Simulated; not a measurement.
# What a trial cell of GeF2 relaxes into

The calculation used DFT PBE, scalar-relativistic, plane waves, PAW. Cutoff 420 eV, Γ-centred k mesh, Gaussian smearing, no spin polarisation in the final step.

The start puts GeF2 on the fluorite structure type (Fm-3m, No. 225), with Ge in place of Ca, at a guessed volume.

```
CELL_PARAMETERS angstrom
0.00000 2.86263 2.86263
2.86263 0.00000 2.86263
2.86263 2.86263 0.00000
ATOMIC_POSITIONS crystal
Ge 0.00000 0.00000 0.00000
F 0.25000 0.25000 0.25000
F 0.75000 0.75000 0.75000
```

Cell and atoms relax at zero pressure; the relaxation can't lower the symmetry of the start. After a coarse first stage the cell is made exact in the group found at 0.06 Å.

Formation energies are uncorrected and refer to the elements' standard structures at the same level (F₂ as a molecule).

Q: Which crystal results?

A: It keeps Fm-3m (No. 225). The result has the fluorite structure. Conventional cell: a = 5.542 Å. Around Ge lie 8 F at 2.40 Å; around F lie 4 Ge at 2.40 Å and 6 F at 2.77 Å.

```
Ge F
1.0
     0.00000    2.77077    2.77077
     2.77077    0.00000    2.77077
     2.77077    2.77077    0.00000
Ge F
1 2
Direct
  0.00000 0.00000 0.00000
  0.25000 0.25000 0.25000
  0.75000 0.75000 0.75000
```

Q: What are its volume, energy, density and gap?

A: The volume per atom is 14.18 Å³, the density is 4.32 g/cm³ and the energy over the elements is -1.902 eV/atom. The gap on the 8×8×8 mesh is 3.81 eV.

The final run used a 8×8×8 mesh on its 3-atom cell and 0.02 eV smearing. Symmetry constrained the relaxation, so the result can be a saddle point. The steps took roughly 11 core-seconds in all.

Cost: 3 runs of about 0.18 core-minutes in all, on Intel Xeon Platinum 8375C (Ice Lake) (shared hosts).